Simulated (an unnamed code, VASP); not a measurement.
Two plane-wave programs on AlAs

POSCAR

```
AlAs
1.0
    0.0000000000      2.9536171931      2.8389246378
    2.9536171931      0.0000000000      2.8389246378
    2.9536171931      2.9536171931      0.0000000000
Al As
1 1
Direct
    0.0000000000      0.0000000000      0.0000000000
    0.2500000000      0.2500000000      0.2500000000
```

The input INCAR.step1:

```
SYSTEM = AlAs
PREC     = Accurate       ! precision mode
ENCUT    = 520            ! plane-wave cutoff, eV
EDIFF    = 1E-5           ! SCF threshold, eV
ISMEAR   = 0              ! smearing method
SIGMA    = 0.01           ! smearing width, eV
LREAL    = .False.        ! projectors in reciprocal space
LASPH    = .True.         ! aspherical terms in the spheres
NELM     = 100            ! most SCF steps
ALGO     = Normal         ! electronic algorithm
ISIF     = 2              ! what is computed and relaxed
LWAVE    = .True.         ! write WAVECAR
LCHARG   = .False.        ! write CHGCAR
GGA      = PE             ! functional
NBANDS   = 11             ! bands
```

Contents of INCAR.step2:

```
SYSTEM = AlAs
PREC     = Accurate       ! precision mode
ENCUT    = 520            ! plane-wave cutoff, eV
EDIFF    = 1E-6           ! SCF threshold, eV
ISMEAR   = 0              ! smearing method
SIGMA    = 0.01           ! smearing width, eV
LREAL    = .False.        ! projectors in reciprocal space
LASPH    = .True.         ! aspherical terms in the spheres
NELM     = 100            ! most SCF steps
ALGO     = Normal         ! electronic algorithm
ISIF     = 2              ! what is computed and relaxed
LWAVE    = .False.        ! write WAVECAR
LCHARG   = .False.        ! write CHGCAR
GGA      = PE             ! functional
LHFCALC  = .True.         ! exact exchange
HFSCREEN = 0.2079         ! screening, 1/A
PRECFOCK = Normal       
ISTART   = 1            
NBANDS   = 11             ! bands
```

KPOINTS

```
regular mesh
0
Gamma
  6 6 6
  0 0 0
```

Input for the unnamed code:

```yaml
crystal:
  lattice:
    - [0.0, 2.9536171931, 2.8389246378]
    - [2.9536171931, 0.0, 2.8389246378]
    - [2.9536171931, 2.9536171931, 0.0]
  atoms:
    - { symbol: Al, position: [0.0, 0.0, 0.0] }
    - { symbol: As, position: [0.25, 0.25, 0.25] }
kpoints:
  mp_grid: { grid: [6, 6, 6] }
  band_path:
    path:
      - [0.0, 0.0, 0.0]
      - [-0.5, -0.5, 0.0]
      - [-0.375, -0.375, 0.25]
      - [-0.375, 0.0, 0.375]
      - [0.0, 0.0, 0.5]
      - [-0.5, -0.25, 0.25]
    npoints: 1
hamiltonian:
  xc: hse06
scf:
  occupations: { method: fixed }
  n_extra_bands: 4
output:
  forces: true
  stress: true
  eigenvalues: true
```

Change from the starting cell: biaxial_xy strain +4.0%.

Alike in both runs: task single point; functional HSE06; k mesh 6 × 6 × 6; no spin polarisation.

|  | VASP | unnamed code |
| --- | --- | --- |
| version | VASP 6.6.1 | unnamed code |
| potentials or method | VASP PAW PBE potentials, release 64 (Al, As) | plane waves, PAW |
| plane-wave cutoff (eV) | 520 | 420 |
| occupations | gaussian, width 0.01 eV | fixed |
| valence electrons in the cell | 8 | 18 |

The unnamed code gave:

```
gap on the k mesh at the Fermi level (eV)       : 1.97
pressure (GPa)                                  : -5.0
largest component of the traceless stress (GPa) : 1.54
```

Estimate VASP's values.

gap on the k mesh at the Fermi level (eV): 1.98; pressure (GPa): -5.2; largest component of the traceless stress (GPa): 1.55.

The two sets of potentials don't hold the same shells in valence. The unnamed code warned: «stress_exchange_threshold_loose».

Caveats: the PAW data sets were made with another functional, which shifts forces and pressure a little (VASP). A k mesh can miss the band edges.
